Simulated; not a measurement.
## AgAu: the effect of target pressure

Crystal: AgAu.

```xyz
2
Lattice="2.9180 0.0000 0.0000 0.0000 2.9180 0.0000 0.0000 0.0000 4.1895" Properties=species:S:1:pos:R:3 pbc="T T T"
Ag    0.0000    0.0000    0.0000
Au    1.4590    1.4590    2.0948
```

The cell was built by a generator and needn't be a form met in nature.

Alike in all runs:

```yaml
Program: an electronic-structure code
Task: relaxation of cell and atoms
Functional: r2SCAN
Potentials_or_basis: built-in PAW
Cutoff: "500 eV (not typed: the program's choice for these potentials)"
k_mesh: 9 × 9 × 6
Occupations: fermi-dirac, width 0.05 eV
Spin: no spin polarisation
```

Each run relaxes the cell or the atoms first.

```tsv
target pressure	relaxed volume (Å³/atom)
0 GPa	17.37
2 GPa	17.11
5 GPa	16.77
10 GPa	?
20 GPa	15.52
30 GPa	14.93
```

What does the run with target pressure 10 GPa give?

Relaxed volume 16.29 Å³/atom.

Worked out: In Murnaghan's law V^(-B') rises as a straight line in P. The other rows fit best with B' = 5.2, V0 = 17.37 Å³/atom and B0 = 131 GPa, which gives 16.28 Å³/atom at 10 GPa, against the run's 16.29.

Caveats: the plane-wave basis is chosen anew once the cell has moved, so the energies of steps on either side of that aren't comparable; the PAW data sets come from PBE, with cores solved anew for the run's functional, which leaves a small shift of forces and pressure; the volume moved by over 15 % (some runs).

Timing: 6 timed runs behind this (r2SCAN cell relaxation; inputs of 2 atoms) took 13 to 17 s of wall time each (median 15 s), on 2 threads of Intel Xeon Platinum 8488C (Sapphire Rapids). Launch command: `dft run input.yaml --threads 2 --pin off --max-ram 5632MiB --backend cpu --events-out ev --progress --plain --runs-dir out`. The hosts were shared, so the times are rough. The program was a development build.
